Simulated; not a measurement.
# V2CoO4: two electronic states of one cell

Aim: solve V2CoO4 (a structure type of another compound, with these elements put in) from each of its saved states, at one geometry and mesh, and see which is lowest and how they differ.

All numbers below are computed with an electronic-structure code (DFT, PBE, with U_eff = 1.65 eV on Co d, U_eff = 5.43 eV on V d, plane waves, PAW).

## (1) Geometry

The structure is cubic, space group Fd-3m (No. 227). The conventional cell has a = 8.145 Å, b = 8.145 Å, c = 8.145 Å, α = 90.00°, β = 90.00°, γ = 90.00°. Around Co (site symmetry -43m) lie 4 O at 1.92 Å. Around V (site symmetry -3m) lie 6 O at 1.95 Å. Around O (site symmetry 3m) lie 1 Co at 1.92 Å and 3 V at 1.95 Å.

As a file:

```
Co V O
1.0
     0.00000    4.07262    4.07262
     4.07262    0.00000    4.07262
     4.07262    4.07262    0.00000
Co V O
2 4 8
Direct
  0.12500 0.12500 0.12500
  0.87500 0.87500 0.87500
  0.50000 0.50000 0.50000
  0.00000 0.50000 0.50000
  0.50000 0.50000 0.00000
  0.50000 0.00000 0.50000
  0.26100 0.26100 0.26100
  0.28300 0.73900 0.73900
  0.26100 0.26100 0.71700
  0.73900 0.28300 0.73900
  0.71700 0.26100 0.26100
  0.73900 0.73900 0.73900
  0.26100 0.71700 0.26100
  0.73900 0.73900 0.28300
```

The states: A, Co1 down, Co2 down, V3 up, V4 up, V5 up, V6 up (collinear spin); B, Co1 up, Co2 up, V3 up, V4 down, V5 down, V6 down (collinear spin). Each run reads its own saved solution as saved_state.

## (2) Run from state A

The input, input.yaml:

```yaml
crystal:
  lattice:
    - [0.0, 4.07261977, 4.07261977]
    - [4.07261977, 0.0, 4.07261977]
    - [4.07261977, 4.07261977, 0.0]
  atoms:
    - { symbol: Co, position: [0.125, 0.125, 0.125] }
    - { symbol: Co, position: [0.875, 0.875, 0.875] }
    - { symbol: V, position: [0.5, 0.5, 0.5] }
    - { symbol: V, position: [0.0, 0.5, 0.5] }
    - { symbol: V, position: [0.5, 0.5, 0.0] }
    - { symbol: V, position: [0.5, 0.0, 0.5] }
    - { symbol: O, position: [0.261, 0.261, 0.261] }
    - { symbol: O, position: [0.283, 0.739, 0.739] }
    - { symbol: O, position: [0.261, 0.261, 0.717] }
    - { symbol: O, position: [0.739, 0.283, 0.739] }
    - { symbol: O, position: [0.717, 0.261, 0.261] }
    - { symbol: O, position: [0.739, 0.739, 0.739] }
    - { symbol: O, position: [0.261, 0.717, 0.261] }
    - { symbol: O, position: [0.739, 0.739, 0.283] }
  symmetry: { detect: false, time_reversal: true }
kpoints:
  mp_grid: { grid: [4, 4, 4], shift: [0.0, 0.0, 0.0] }
  band_path:
    path:
      - [0.375, 0.375, 0.75]
      - [0.0, 0.0, 0.0]
      - [0.5, 0.5, 0.5]
      - [0.5, 0.25, 0.75]
      - [0.5, 0.0, 0.5]
    npoints: 13
magnetization:
  spin_polarized: true
scf:
  occupations: { method: fermi_dirac }
  lower_state_search: "off"
  max_iter: 200
hamiltonian:
  pseudopotentials: { kind: paw }
  xc: pbe
  hubbard:
    projectors: all-electron-ortho-atomic
    sites:
      - { species: Co, l: d, u_eff: 1.65 }
      - { species: V, l: d, u_eff: 5.43 }
basis:
  ecutwfc: 420
  fft_grid_basis: typed
output:
  forces: true
  stress: true
  eigenvalues: true
  bader: true
  populations: true
  elf: true
  write_potential: true
  volumetric_format: npy
  dos:
    e_range: [-12, 8]
    de: 0.05
    projected: { site_lists: { Co: [Co], O: [O], V: [V] } }
checkpoint:
  read: saved_state
```

## (4) State B: the run

Changes to input.yaml since step 2:

```diff
@@ -6,8 +6,8 @@
   atoms:
-    - { symbol: Co, position: [0.125, 0.125, 0.125] }
-    - { symbol: Co, position: [0.875, 0.875, 0.875] }
-    - { symbol: V, position: [0.5, 0.5, 0.5] }
-    - { symbol: V, position: [0.0, 0.5, 0.5] }
-    - { symbol: V, position: [0.5, 0.5, 0.0] }
-    - { symbol: V, position: [0.5, 0.0, 0.5] }
+    - { symbol: Co, position: [0.125, 0.125, 0.125], spin: 3.0 }
+    - { symbol: Co, position: [0.875, 0.875, 0.875], spin: 3.0 }
+    - { symbol: V, position: [0.5, 0.5, 0.5], spin: 2.0 }
+    - { symbol: V, position: [0.0, 0.5, 0.5], spin: -2.0 }
+    - { symbol: V, position: [0.5, 0.5, 0.0], spin: -2.0 }
+    - { symbol: V, position: [0.5, 0.0, 0.5], spin: -2.0 }
     - { symbol: O, position: [0.261, 0.261, 0.261] }
@@ -23,10 +23,2 @@
   mp_grid: { grid: [4, 4, 4], shift: [0.0, 0.0, 0.0] }
-  band_path:
-    path:
-      - [0.375, 0.375, 0.75]
-      - [0.0, 0.0, 0.0]
-      - [0.5, 0.5, 0.5]
-      - [0.5, 0.25, 0.75]
-      - [0.5, 0.0, 0.5]
-    npoints: 13
 magnetization:
```

(Steps that only read results are left out.)

**Question.** What will these runs give? Wanted: for each run, free energy; largest site moment; size of the net moment; gap; pressure; largest force.

As calculated:

```
state  free energy (meV/atom)  largest site moment (μB)  size of the net moment (μB/cell)  gap (eV)  pressure (GPa)  largest force (eV/Å)  SCF cycles
    A                     0.0                      2.30                              2.00      2.00            36.2                  1.29           9
    B                     4.2                      2.31                              2.00      1.97            36.5                  1.51          13
```

State A lies lowest, 4.2 meV per atom under state B. The atoms are far from rest (forces to 1.5 eV/Å), so order and character hold for this geometry alone. Gaps that take in a band path and gaps read on the mesh alone aren't sampled alike. Every run converged, so convergence alone does not show that a state is the lowest.

Keep in mind: gaps of Fe, Co and Ni magnets can come out low on these datasets.

Cost: two timed runs behind this (inputs of 14 atoms) took 2.3 min of wall time each, on 2 threads (processor not recorded). The program was a development build.
